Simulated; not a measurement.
A generator proposed this cell of CaZrN.

```
Ca Zr N
1.0
     4.01473    0.00000    0.00000
    -2.00736    3.47685    0.00000
     0.00000    0.00000    7.34248
Ca Zr N
2 2 2
Cartesian
  0.0000 0.0000 0.0705
  0.0000 0.0000 3.7417
  0.0000 2.3179 5.7073
  2.0074 1.1590 2.0361
  0.0000 2.3179 1.8356
  2.0074 1.1590 5.5069
```

Method: DFT PBE, scalar-relativistic, plane waves, PAW. Plane waves to 420 eV, a k mesh through Γ of 6×6×4 on the computed 6-atom cell and Gaussian smearing (0.10 eV); no spin polarisation.

The zero of energy is the elements' standard structures at the same level (N₂ as a molecule); no fitted shifts are applied.

**Question.** Estimate its pressure, forces and energy as it stands.

**Answer.** The pressure is 0.3 GPa (the mean over three directions, positive in compression), the largest force is 1.42 eV/Å, and the energy is +0.37 eV/atom against the elements. The shortest distance is 2.33 Å.

**Question.** Is it a good guess?

**Answer.** A poor one: relaxing gains about 1.2 eV/atom (the start's value is from the coarse mesh, so the gain is rough) in 26 ionic steps and ends at −0.85 eV/atom on the finer mesh. The symmetry stays P6_3mc (No. 186). The volume per atom grows by 11.4 %, from 17.1 to 19.0 Å³. The shortest distance goes from 2.33 Å (Zr–N) to 2.20 Å (Zr–N). The ratio c/a of the conventional cell changes by a factor of 1.85. Conventional cell: a = 3.389 Å, c = 11.480 Å. Ca has 3 N at 2.55 Å, 3 Zr at 3.29 Å, 6 Ca at 3.39 Å and 3 Zr at 3.66 Å; Zr has 3 N at 2.20 Å, 3 Ca at 3.29 Å, 6 Zr at 3.39 Å and 3 Ca at 3.66 Å; N is surrounded by 3 Zr at 2.20 Å and 3 Ca at 2.55 Å.

The last run used a 12×12×4 mesh (in the run's order of axes) for its 6-atom cell and Gaussian smearing of 0.10 eV. The relaxation can't lower the symmetry of the start, and the grade says only how near the guess is to its own end. A later test with randomly moved atoms came back to the same energy, though modes that don't fit the test's cell weren't probed.

Wall-clock times with 6 atoms in the input, where recorded: PBE single point (2 runs), 3.2 to 13 s each; PBE cell relaxation (2 runs), 42 to 84 s each. They ran on one thread of Intel Xeon 6975P-C (Granite Rapids). Launch command: `dft run input.yaml --threads 1 --pin off --max-ram 2560MiB --backend cpu --events-out ev --progress --plain --runs-dir out`. This isn't a like-for-like benchmark. The hosts were shared, so the times are rough. The program was a development build.
